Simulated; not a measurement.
Method: DFT PBE, scalar-relativistic, plane waves, PAW. Settings: cutoff 420 eV, Γ-centred meshes spaced at most about 0.3 Å⁻¹, and about 0.25 Å⁻¹ or finer for metals (2π included), Gaussian smearing. No spin polarisation.

These are static total energies at zero pressure.

Two forms of InSbSeS2 were relaxed alike.

A.

```cif
data_structure
_symmetry_space_group_name_H-M 'P4/mmm'
_symmetry_Int_Tables_number 123
_cell_length_a 4.9234
_cell_length_b 4.9234
_cell_length_c 5.3477
_cell_angle_alpha 90.000
_cell_angle_beta 90.000
_cell_angle_gamma 90.000
_cell_volume 129.63
loop_
_atom_site_label
_atom_site_type_symbol
_atom_site_symmetry_multiplicity
_atom_site_Wyckoff_symbol
_atom_site_fract_x
_atom_site_fract_y
_atom_site_fract_z
_atom_site_occupancy
In1 In 1 d 0.50000 0.50000 0.50000 1
Sb1 Sb 1 a 0.00000 0.00000 0.00000 1
Se1 Se 1 c 0.50000 0.50000 0.00000 1
S1 S 2 e 0.50000 0.00000 0.50000 1
```

B.

```cif
data_structure
_symmetry_space_group_name_H-M 'P4/mmm'
_symmetry_Int_Tables_number 123
_cell_length_a 4.8283
_cell_length_b 4.8283
_cell_length_c 6.0994
_cell_angle_alpha 90.000
_cell_angle_beta 90.000
_cell_angle_gamma 90.000
_cell_volume 142.19
loop_
_atom_site_label
_atom_site_type_symbol
_atom_site_symmetry_multiplicity
_atom_site_Wyckoff_symbol
_atom_site_fract_x
_atom_site_fract_y
_atom_site_fract_z
_atom_site_occupancy
In1 In 1 d 0.50000 0.50000 0.50000 1
Sb1 Sb 1 c 0.50000 0.50000 0.00000 1
Se1 Se 1 a 0.00000 0.00000 0.00000 1
S1 S 2 e 0.50000 0.00000 0.50000 1
```

**Question.** Which arrangement of the elements on these sites is preferred, and by what margin?

**Answer.** A is lower, by 283 meV/atom. The two share one framework of sites and differ in which element sits where. A has space group P4/mmm (No. 123), 25.9 Å³/atom and no gap on its mesh; B has space group P4/mmm (No. 123), 28.4 Å³/atom and no gap. The shortest distance is 2.46 Å (In–S) in A and 2.41 Å (In–S) in B. The denser one is the lower, and pressure would at first widen the difference. Even the lower one lies +0.36 eV/atom against the reference forms of the elements (uncorrected), so neither is stable at this level. In A, In has 4 S at 2.46 Å and 2 Se at 2.67 Å; Sb is surrounded by 4 Se at 3.48 Å and 8 S at 3.63 Å; around Se lie 2 In at 2.67 Å and 4 Sb at 3.48 Å; S has 2 In at 2.46 Å, 4 S at 3.48 Å, 4 Sb at 3.63 Å and 4 Se at 3.63 Å. In B, In is surrounded by 4 S at 2.41 Å and 2 Sb at 3.05 Å; around Sb lie 2 In at 3.05 Å, 4 Se at 3.41 Å and 8 S at 3.89 Å; Se has 4 Sb at 3.41 Å and 8 S at 3.89 Å; around S lie 2 In at 2.41 Å, 4 S at 3.41 Å, 4 Sb at 3.89 Å and 4 Se at 3.89 Å. Both come from invented guesses. The lowest form computed isn't among them: it has space group P3m1 (No. 156), 26.5 Å³/atom and lies 0.69 eV/atom below the best shown.

Spin–orbit coupling, which can matter for Sb, is left out.
